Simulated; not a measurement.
Level of theory: DFT PBE, scalar-relativistic, plane waves, PAW. All cells share a 420 eV cutoff and Γ-centred k meshes spaced at most about 0.3 Å⁻¹ (about 0.25 or finer for metals, 2π included). Collinear spin in cells that started with moments and kept them past the coarse steps, no spin elsewhere.

Temperature and zero-point effects are left out. All come from trial cells, and lower structures may exist.

Problem. Which of these relaxed structures of Eu₂BeAs₂ is the lowest in energy?
A.

```cif
data_structure
_symmetry_space_group_name_H-M 'P-3m1'
_symmetry_Int_Tables_number 164
_cell_length_a 4.9536
_cell_length_b 4.9536
_cell_length_c 6.0750
_cell_angle_alpha 90.000
_cell_angle_beta 90.000
_cell_angle_gamma 120.000
_cell_volume 129.10
loop_
_atom_site_label
_atom_site_type_symbol
_atom_site_symmetry_multiplicity
_atom_site_Wyckoff_symbol
_atom_site_fract_x
_atom_site_fract_y
_atom_site_fract_z
_atom_site_occupancy
Eu1 Eu 2 d 0.33333 0.66667 0.25809 1
Be1 Be 1 a 0.00000 0.00000 0.00000 1
As1 As 2 d 0.33333 0.66667 0.76978 1
```

B.

```cif
data_structure
_symmetry_space_group_name_H-M 'P4/mmm'
_symmetry_Int_Tables_number 123
_cell_length_a 5.4987
_cell_length_b 5.4987
_cell_length_c 5.2684
_cell_angle_alpha 90.000
_cell_angle_beta 90.000
_cell_angle_gamma 90.000
_cell_volume 159.29
loop_
_atom_site_label
_atom_site_type_symbol
_atom_site_symmetry_multiplicity
_atom_site_Wyckoff_symbol
_atom_site_fract_x
_atom_site_fract_y
_atom_site_fract_z
_atom_site_occupancy
Eu1 Eu 1 b 0.00000 0.00000 0.50000 1
Eu2 Eu 1 c 0.50000 0.50000 0.00000 1
Be1 Be 1 d 0.50000 0.50000 0.50000 1
As1 As 2 e 0.00000 0.50000 0.50000 1
```

C.

```cif
data_structure
_symmetry_space_group_name_H-M 'P4/mmm'
_symmetry_Int_Tables_number 123
_cell_length_a 5.7159
_cell_length_b 5.7159
_cell_length_c 4.0632
_cell_angle_alpha 90.000
_cell_angle_beta 90.000
_cell_angle_gamma 90.000
_cell_volume 132.75
loop_
_atom_site_label
_atom_site_type_symbol
_atom_site_symmetry_multiplicity
_atom_site_Wyckoff_symbol
_atom_site_fract_x
_atom_site_fract_y
_atom_site_fract_z
_atom_site_occupancy
Eu1 Eu 2 e 0.00000 0.50000 0.50000 1
Be1 Be 1 c 0.50000 0.50000 0.00000 1
As1 As 1 d 0.50000 0.50000 0.50000 1
As2 As 1 a 0.00000 0.00000 0.00000 1
```

D.

```cif
data_structure
_symmetry_space_group_name_H-M 'P6/mmm'
_symmetry_Int_Tables_number 191
_cell_length_a 4.6512
_cell_length_b 4.6512
_cell_length_c 9.3587
_cell_angle_alpha 90.000
_cell_angle_beta 90.000
_cell_angle_gamma 120.000
_cell_volume 175.34
loop_
_atom_site_label
_atom_site_type_symbol
_atom_site_symmetry_multiplicity
_atom_site_Wyckoff_symbol
_atom_site_fract_x
_atom_site_fract_y
_atom_site_fract_z
_atom_site_occupancy
Eu1 Eu 2 e 0.00000 0.00000 0.81736 1
Be1 Be 1 b 0.00000 0.00000 0.50000 1
As1 As 2 c 0.33333 0.66667 0.00000 1
```

Solution. C. It has space group P4/mmm (No. 123); the next, A, with space group P-3m1 (No. 164), lies 28 meV/atom higher. Largest moments: C 6.7 μB, A 6.6 μB, B 6.8 μB, D 6.8 μB. Counting As atoms around Be and Eu (those within 1.25 times the shortest such distance or 1.15 times the sum of covalent radii; a plus sign parts nearer from farther groups; the shortest distance is added where it is long for a bond), the lowest has Eu 2+4, Be 2 and the next has Eu 5, Be 6 from 3.2 Å.

The 4f shell of Eu is treated without a Hubbard U, which places its levels poorly. The magnetic state reached may not be the lowest. Cells relaxed within their symmetry can be saddle points. Some types were kept out of the candidates beforehand, so the set may lack a known form.

Run times: 4 of the runs behind this (PBE cell relaxation; inputs of 5 atoms) took 5.5 to 8.6 min of wall time each, on one thread of Arm Neoverse V2. Launch command: `dft run input.yaml --threads 1 --pin off --max-ram 2560MiB --backend cpu --events-out ev --progress --plain --runs-dir out`. The hosts were shared with other jobs. The program was a development build.
